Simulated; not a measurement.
**Ca, dhcp: geometry optimisation**

Theory: DFT, revPBE, plane waves (420 eV) with PAW, scalar-relativistic. The PAW files were generated under PBE, with cores re-solved for the functional.

k-point mesh 9×9×3, Fermi-Dirac smearing 0.1 eV, no spin polarisation. Cell and atoms relax.

Starting structure:

```xyz
4
Lattice="3.9516 0.0000 0.0000 -1.9758 3.4222 0.0000 0.0000 0.0000 12.9059" Properties=species:S:1:pos:R:3 pbc="T T T"
Ca    0.0000    0.0000    0.0000
Ca    0.0000    0.0000    6.4529
Ca    0.0000    2.2815    3.2265
Ca    1.9758    1.1407    9.6794
```

Task: What cell does the relaxation end in?

Result: P6_3/mmc with a = 3.960 Å, c = 12.979 Å (c/a = 3.277); 44.07 Å³ per atom against 43.63 at the start (1.0 %).

Task: How much energy does the relaxation gain?

Result: 0.3 meV per atom.

Path of the relaxation (the plane waves are chosen anew near the end, which can shift the energy a little):

| step | E − E(final) (meV/atom) | V (Å³/atom) | P (GPa) | max force (eV/Å) |
| --- | --- | --- | --- | --- |
| 0 | 0.27 | 43.632 | 0.17 | 0.000 |
| 1 | 0.08 | 43.856 | 0.08 | 0.000 |
| 2 | 0.02 | 44.073 | 0.00 | 0.000 |
| 3 | 0.00 | 44.073 | 0.00 | 0.000 |

Time and hardware: the revPBE relaxation behind this (4 atoms in its input) needed 9.9 s on 2 threads of Arm Neoverse V1. The host was shared, so the time is rough. The program was a development build.
